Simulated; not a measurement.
MgTe (zincblende): gap against strain (uniaxial along [111], other directions held)

MgTe built on the zincblende prototype, relaxed with r2SCAN in a plane-wave code, then strained (uniaxial along [111], other directions held; changes of length per length, axes as in the cell below) with the atoms relaxed again within the symmetry that is left. Space group F-43m (No. 216), cubic; conventional cell a = 6.466 Å, 33.80 Å³ an atom. Mg is surrounded by 4 Te at 2.80 Å; Te is surrounded by 4 Mg at 2.80 Å. Spin-unpolarised throughout. Whether this structure exists isn't addressed.

```
Mg Te
1.0
     0.00000    3.23311    3.23311
     3.23311    0.00000    3.23311
     3.23311    3.23311    0.00000
Mg Te
1 1
Cartesian
  0.0000 0.0000 0.0000
  1.6166 1.6166 1.6166
```

Gaps are the least over each mesh (PBE 8×8×8, r2SCAN 8×8×8, HSE06 6×6×6 when unstrained) and the special points, which keep their unstrained names; stress is the change from the unstrained cell, compression positive.

| strain (%) | gap, PBE (eV) | gap, r2SCAN (eV) | gap, HSE06 (eV) | edges, HSE06 | stress along the strain, r2SCAN (GPa) | energy rise, r2SCAN (meV/atom) |
| --- | --- | --- | --- | --- | --- | --- |
| -1.56 | 2.419 | 3.110 | 3.272 | Γ | +1.00 | 1.6 |
| 0.0 | 2.416 | 3.104 | 3.267 | Γ | 0.00 | 0.0 |
| +3.14 | 2.207 | 2.878 | 3.041 | Γ | -1.91 | 6.5 |

Q: Estimate the row for a strain of -3.72 %.

A:

| strain (%) | gap, PBE (eV) | gap, r2SCAN (eV) | gap, HSE06 (eV) | edges, HSE06 | stress along the strain, r2SCAN (GPa) | energy rise, r2SCAN (meV/atom) |
| --- | --- | --- | --- | --- | --- | --- |
| -3.72 | 2.406 | 2.988 | 3.260 | Γ | +2.41 | 9.3 |

Between zero and the nearest strains the slope of the HSE06 gap against strain is -0.003 eV per percent for negative and -0.072 for positive strain. With r2SCAN the edges change from Γ → X (indirect) to Γ (direct) between -3.72 and -1.56 %.

Spin-orbit coupling is left out, which matters wherever the heavy atoms make up the band edges.

The meshes of the hybrids are coarse, so their gaps aren't converged to the digits shown.

Wall-clock times with 2 atoms in the input: PBE single point (4 runs), 1.7 to 2.6 s each; r2SCAN single point (4 runs), 4.9 to 6.4 s each; HSE06 single point (4 runs), 50 to 54 s each. They ran on 2 to 4 threads of Arm Neoverse V2 (where recorded). Launch command of the longest: `dft run input.yaml --threads 2 --pin off --max-ram 2211MiB --backend cpu --events-out ev --progress --plain --runs-dir out`. This isn't a like-for-like benchmark. Some hosts were shared with other jobs. The program was a development build.
